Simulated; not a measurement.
Computed with DFT PBE, scalar-relativistic, plane waves, PAW. Settings: cutoff 420 eV, Γ-centred meshes spaced at most about 0.3 Å⁻¹, and about 0.25 Å⁻¹ or finer for metals (2π included), Gaussian smearing. No spin polarisation.

All energies are static (0 K, no zero-point motion).

Question: Order these relaxed structures of In2Te2O by energy, lowest first, with the energy over the lowest of them.
A.

```cif
data_structure
_symmetry_space_group_name_H-M 'P4/nmm:1'
_symmetry_Int_Tables_number 129
_cell_length_a 3.9475
_cell_length_b 3.9475
_cell_length_c 17.0609
_cell_angle_alpha 90.000
_cell_angle_beta 90.000
_cell_angle_gamma 90.000
_cell_volume 265.85
loop_
_atom_site_label
_atom_site_type_symbol
_atom_site_symmetry_multiplicity
_atom_site_Wyckoff_symbol
_atom_site_fract_x
_atom_site_fract_y
_atom_site_fract_z
_atom_site_occupancy
In1 In 2 c 0.50000 0.00000 0.66590 1
In2 In 2 c 0.00000 0.50000 0.93853 1
Te1 Te 2 c 0.50000 0.00000 0.83231 1
Te2 Te 2 c 0.00000 0.50000 0.60328 1
O1 O 2 a 0.50000 0.50000 0.00000 1
```

B.

```cif
data_structure
_symmetry_space_group_name_H-M 'Imm2'
_symmetry_Int_Tables_number 44
_cell_length_a 4.4782
_cell_length_b 12.3950
_cell_length_c 6.0811
_cell_angle_alpha 90.000
_cell_angle_beta 90.000
_cell_angle_gamma 90.000
_cell_volume 337.55
loop_
_atom_site_label
_atom_site_type_symbol
_atom_site_symmetry_multiplicity
_atom_site_Wyckoff_symbol
_atom_site_fract_x
_atom_site_fract_y
_atom_site_fract_z
_atom_site_occupancy
In1 In 4 d 0.50000 0.14379 0.53901 1
Te1 Te 4 d 0.00000 0.14967 0.23793 1
O1 O 2 b 0.50000 0.00000 0.69612 1
```

Answer: B (0 meV/atom), A (51 meV/atom). Forms: B Imm2; A P4/nmm. Counting O or Te atoms around In (for each partner element, those within 1.25 times its shortest distance or 1.15 times the sum of covalent radii, where it is the nearest in units of that sum or under 1.3; a plus sign parts groups by distance over the sum of covalent radii; a slash parts the counts of unlike sites): B has In 4; A has In 5/8+1. Both come from invented guesses. The lowest form computed isn't among them: it has space group P-3m1 (No. 164), 35.8 Å³/atom and lies 13 meV/atom below the best shown.

No dispersion correction is applied, so the spacing and binding between layers, chains or molecules are poorly described (P4/nmm), and this can change margins and order among such cells. These runs have no spin–orbit coupling, which can matter for Te. Cells relaxed within their symmetry can be saddle points. Some candidate types were left out of the draw beforehand, so a known form may be missing.
